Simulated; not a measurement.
# Two states of Cr2GeH4O6

```yaml
crystal:
  lattice:
    - [3.18219, 0.00509, 0.04365]
    - [-0.00760, -4.68486, 0.02222]
    - [0.12212, -0.04170, 8.84388]
  atoms:
    - { symbol: Ge, position: [0.03408, 0.58878, 0.15304] }
    - { symbol: O, position: [0.50756, 0.34817, 0.06934] }
    - { symbol: O, position: [0.51916, 0.80407, 0.29309] }
    - { symbol: H, position: [0.55898, 0.16074, 0.04161] }
    - { symbol: H, position: [0.45004, 0.99504, 0.29562] }
    - { symbol: O, position: [0.49979, 0.88304, 0.88315] }
    - { symbol: O, position: [0.04943, 0.89692, 0.64212] }
    - { symbol: H, position: [0.53450, 0.07852, 0.81582] }
    - { symbol: H, position: [0.00337, 0.71582, 0.56077] }
    - { symbol: Cr, position: [0.50577, 0.13419, 0.57058] }
    - { symbol: Cr, position: [0.02603, 0.63529, 0.84165] }
    - { symbol: O, position: [0.49960, 0.37076, 0.72667] }
    - { symbol: O, position: [0.00468, 0.42017, 0.47407] }
```

Level: PBE; 420 eV; 6×4×2 (shifted by 0.5, 0.5, 0.5 steps) mesh; gaussian occupations (width 0.0116 eV); the program, fixed geometry.

State A: Cr10 down, Cr11 up (collinear spin). State B: Cr10 up, Cr11 up (collinear spin).

Problem. Which state is lower, and how do they differ?

Solution. State B is lower by 7.7 meV an atom at zero smearing. So small a gap isn't resolved on this mesh where a state is a metal.

```json
{"state": "A", "free energy (meV/atom)": "7.6", "largest moment in a small sphere (μB)": "2.33", "net moment (μB/cell)": "0.07", "gap on mesh (eV)": "metal", "pressure (GPa)": "-6.2", "largest force (eV/Å)": "4.16"}
{"state": "B", "free energy (meV/atom)": "0.0", "largest moment in a small sphere (μB)": "2.58", "net moment (μB/cell)": "6.00", "gap on mesh (eV)": "0.17", "pressure (GPa)": "-5.4", "largest force (eV/Å)": "3.94"}
```

Origin: two films stacked, so it need not be a known compound. Caveats: an odd or shifted mesh can miss the band edges, so this level's true gap may be smaller; atoms or cell far from equilibrium; semilocal functionals often miss the gap of such magnets; the k mesh is coarse if the cell is a metal.

Timing: of two timed runs behind this (inputs of 13 atoms), the shorter took 34 s of wall time and the longer 36 s, on 2 threads (processor not recorded). The program was a development build.
